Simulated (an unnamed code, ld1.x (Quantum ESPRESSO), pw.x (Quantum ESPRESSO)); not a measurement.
Ba: does the PAW potential hold in the solid?

```
Element                 : Ba
Generator               : ld1.x (Quantum ESPRESSO) 7.5
Type                    : PAW
Functional              : PBE
Relativity              : scalar-relativistic
Frozen core             : [Kr] 4d10
Valence charge          : 10
Reference configuration : 5s2 5p6 5d0 6s2 6p0
Partial waves           : 5s (bound): rcut 2.10, rcutus 2.55 bohr; 6s (bound): rcut 2.10, rcutus 2.55 bohr; 5p (bound): rcut 3.00, rcutus 4.10 bohr; 6p (bound, empty): rcut 3.00, rcutus 4.10 bohr; 5d (bound, empty): rcut 2.60, rcutus 2.95 bohr; 5d channel at 4.4 Ry: rcut 2.60, rcutus 2.95 bohr
Local potential         : all-electron potential smoothed inside 3.70 bohr (lloc = -1)
Core correction         : Bessel-smoothed model core inside 1.50 bohr
Augmentation charge     : PSQ, inside the norm-conserving radii
```

Crystal test: fcc Ba in pw.x 7.5, no spin, 9³ k-points, Fermi–Dirac smearing 0.01 Ry, cutoffs 40/320 Ry. The lattice is a test structure that the element need not adopt, and mesh and smearing are coarse.

pw.x input:

```
&control
  calculation='scf', prefix='x', pseudo_dir='./', outdir='./tmp', tstress=.true., disk_io='low'
/
&system
  ibrav=0, nat=1, ntyp=1, ecutwfc=40, ecutrho=320, nbnd=12,
  occupations='smearing', smearing='fd', degauss=0.01
/
&electrons
  conv_thr=1e-09, mixing_beta=0.4, electron_maxstep=70
/
ATOMIC_SPECIES
Ba 1.0 Ba.UPF
CELL_PARAMETERS angstrom
  0.00000000 3.18104023 3.18104023
  3.18104023 0.00000000 3.18104023
  3.18104023 3.18104023 0.00000000
ATOMIC_POSITIONS crystal
Ba 0.0000 0.0000 0.0000
K_POINTS automatic
9 9 9 0 0 0
```

```bash
pw.x < Ba.scf.in > Ba.scf.out
```

Problem. How does the run end?

Solution. Failed (cdiaghg: S matrix not positive definite). The atomic test gives a lowest overlap eigenvalue of -0.01 in the p channel. The ghost test of this file was not conclusive. Its overlap operator is not positive definite. Atomic configuration tests: test run stopped at test 2 of 7 (negative rho). The log shows:

```
Message from routine setup:
     using ibrav=0 with symmetry is DISCOURAGED, use correct ibrav instead
     lattice parameter (alat)  =       8.5013  a.u.
     unit-cell volume          =     434.4443 (a.u.)^3
     number of electrons       =        10.00
     number of Kohn-Sham states=           12
     kinetic-energy cutoff     =      40.0000  Ry
     charge density cutoff     =     320.0000  Ry
     scf convergence threshold =      1.0E-09
     Exchange-correlation= SLA  PW   PBX  PBC
     number of k points=    35  Fermi-Dirac smearing, width (Ry)=  0.0100
     iteration #  1     ecut=    40.00 Ry     beta= 0.40
     total energy              =    -436.18689026 Ry
     estimated scf accuracy    <       0.02791045 Ry
     iteration #  2     ecut=    40.00 Ry     beta= 0.40
     total energy              =    -436.18608860 Ry
     estimated scf accuracy    <       0.00533251 Ry
     iteration #  3     ecut=    40.00 Ry     beta= 0.40
     total energy              =    -436.18648496 Ry
     estimated scf accuracy    <       0.00006779 Ry
     iteration #  4     ecut=    40.00 Ry     beta= 0.40
     total energy              =    -436.18651915 Ry
     estimated scf accuracy    <       0.00000125 Ry
     iteration #  5     ecut=    40.00 Ry     beta= 0.40
     total energy              =    -436.18652004 Ry
     estimated scf accuracy    <       0.00000039 Ry
     iteration #  6     ecut=    40.00 Ry     beta= 0.40
     total energy              =    -436.18652017 Ry
     estimated scf accuracy    <       0.00000002 Ry
     iteration #  7     ecut=    40.00 Ry     beta= 0.40
     total energy              =    -436.18652019 Ry
     estimated scf accuracy    <          4.6E-09 Ry
     iteration #  8     ecut=    40.00 Ry     beta= 0.40
     Error in routine cdiaghg (48):
     S matrix not positive definite
```
